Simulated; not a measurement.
**Band gap by rung: zincblende alloy of GaAs and InAs (17 of 32 Ga sites exchanged), 64 atoms**

Calculated with an electronic-structure code (PAW, plane waves). The quasirandom cell (share of InAs: 0.531) was relaxed with PBEsol at the single k point (¼, ¼, ¼) without its symmetry partners (volume and atoms (shape held); 9.6 s on NVIDIA GB300): a = 11.772 Å, b = 11.772 Å, c = 11.772 Å, α = 90.00°, β = 90.00°, γ = 90.00°. Gaps are single points on those atoms at Γ of the supercell, for fixed nuclei.

Measured:

- In0.535Ga0.465As: 0.79 eV at 7 K; PL peak energy, random alloy (Digital Alloy-Grown InAs/GaAs Short-Period Superlattices with Tunable Band Gaps for Short-Wavelength Infrared Photodetection, 2024)
- In0.535Ga0.465As: 0.734 eV at 293 K; PL peak energy, random alloy (Digital Alloy-Grown InAs/GaAs Short-Period Superlattices with Tunable Band Gaps for Short-Wavelength Infrared Photodetection, 2024)

Q: Estimate the gaps by PBE, r²SCAN, HSE06, their order, and how far each misses.

A: By rung:

| level of theory | gap (eV) | less 0.79 eV measured | wall time, shared host |
| --- | --- | --- | --- |
| PBE | no gap | -0.79 | 3.8 s on NVIDIA GB300 |
| r²SCAN | 0.37 | -0.42 | 5 s on NVIDIA GB300 |
| HSE06 | 0.77 | -0.02 | 44 s on NVIDIA GB300 |

HSE06: nearest, off by 0.02 eV. No rung here holds spin–orbit coupling, which would lower all these gaps. «No gap» counts as zero, though the bands may be inverted, so that miss is a lower bound.

Temperature, zero-point motion and excitons are missing from all rungs, the cell holds one arrangement of the atoms, and its composition can differ a little from the sample's, whose structure and strain the source doesn't always state; a miss isn't the functional's alone.
